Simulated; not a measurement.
Theory: DFT PBE, scalar-relativistic, plane waves, PAW. Settings: cutoff 420 eV, Γ-centred meshes spaced at most about 0.3 Å⁻¹, and about 0.25 Å⁻¹ or finer for metals (2π included), Gaussian smearing. Collinear spin in cells that started with moments and kept them past the coarse steps, no spin elsewhere.

Temperature and zero-point effects are left out. All come from trial cells, and lower structures may exist.

**Question.** Order these relaxed structures of CrWN₂ by energy, lowest first, with the energy over the lowest of them.
A.

```
Cr W N
1.0
     4.88200    0.00000    0.00000
     0.00000    2.79518    0.00000
    -0.02101    0.00000    5.42997
Cr W N
2 2 4
Direct
  0.77770 0.75000 0.49793
  0.22230 0.25000 0.50207
  0.74156 0.75000 0.99858
  0.25844 0.25000 0.00142
  0.08267 0.75000 0.25966
  0.58495 0.25000 0.27437
  0.91733 0.25000 0.74034
  0.41505 0.75000 0.72563
```

B.

```
Cr W N
1.0
     2.80166    0.00000    0.00000
    -1.40083    2.42631    0.00000
     0.00000    0.00000    5.43740
Cr W N
1 1 2
Direct
  0.00000 0.00000 0.50000
  0.00000 0.00000 0.00000
  0.33333 0.66667 0.73331
  0.66667 0.33333 0.26669
```

**Answer.** A (0 meV/atom), B (12 meV/atom). Forms: A P2_1/m; B P-3m1. Counting N atoms around Cr and W (those within 1.25 times the shortest such distance or 1.15 times the sum of covalent radii, 1.27 where that leaves under three): A has Cr 6, W 6; B has Cr 6, W 6.

The k mesh leaves some 4 meV/atom of noise in the energy of each metallic cell. These runs have no spin–orbit coupling, which can matter for W. Trial moments died out on the coarse mesh in P2_1/m; another magnetic start might hold. Cells relaxed within their symmetry can be saddle points. The P2_1/m cell of CrWN2 came from shaking the P-3m1 one. Some types were kept out of the candidates beforehand, so the set may lack a known form.

Wall-clock times, where recorded: PBE single point (3 runs, 8 atoms), 5.1 to 20 s each; PBE cell relaxation (2 runs, 4 to 8 atoms), 43 s to 3 min each. They ran on 4 threads of Arm Neoverse N1. Launch command: `dft run input.yaml --threads 4 --pin off --max-ram 8192MiB --backend cpu --events-out ev --progress --plain --runs-dir out`. Each time covers all that its run computed. The hosts were shared with other jobs. The program was a development build.
